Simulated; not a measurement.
## Notes on LuAg

```
Lu Ag
1.0
     3.60565    0.00000    0.00000
     0.00000    3.60565    0.00000
     0.00000    0.00000    3.60565
Lu Ag
1 1
Cartesian
  1.8028 1.8028 1.8028
  0.0000 0.0000 0.0000
```

Level: PBE, no spin polarisation; 420 eV; 7×7×7 Γ-centred mesh; cold occupations (width 0.0153 eV); the program, fixed geometry.

Task: What is the formation energy?

Result: -0.31 eV an atom against the elements' usual phases (free molecules for gases, crystals otherwise, with no correction for O₂ or N₂), so it is bound against them; other compounds may still compete. Relaxing would lower it.

Task: Is the cell too large or too small?

Result: The pressure is -1.8 GPa (compression positive), so with the atoms held at these fractions the cell would first shrink.

Task: Describe some of the short contacts.

Result: Lu–Ag at 3.12 Å: least valence density 0.16 e/Å³ and ELF 0.18 there. Lu–Lu at 3.61 Å: least valence density 0.09 e/Å³ and ELF 0.15 there. Ag–Ag at 3.61 Å: least valence density 0.12 e/Å³ and ELF 0.30 there. These are pseudo-fields; inside the PAW spheres they differ from the all-electron ones.

Task: Metal or insulator?

Result: It is a metal, with about 1.2 states/eV a cell as the mean within 0.25 eV of the Fermi level, mostly Lu d (68 %).

Task: Give the Bader charges.

Result: Bader charges in e: Lu +1.41, Ag -1.41. In the mean Lu gives up most and Ag takes most.

Origin: a known structure type with other elements, at an estimated volume, so it need not be a known compound.

Timing: the run behind this (2 atoms in its input) took 10 s on one thread (processor not recorded). The program was a development build.
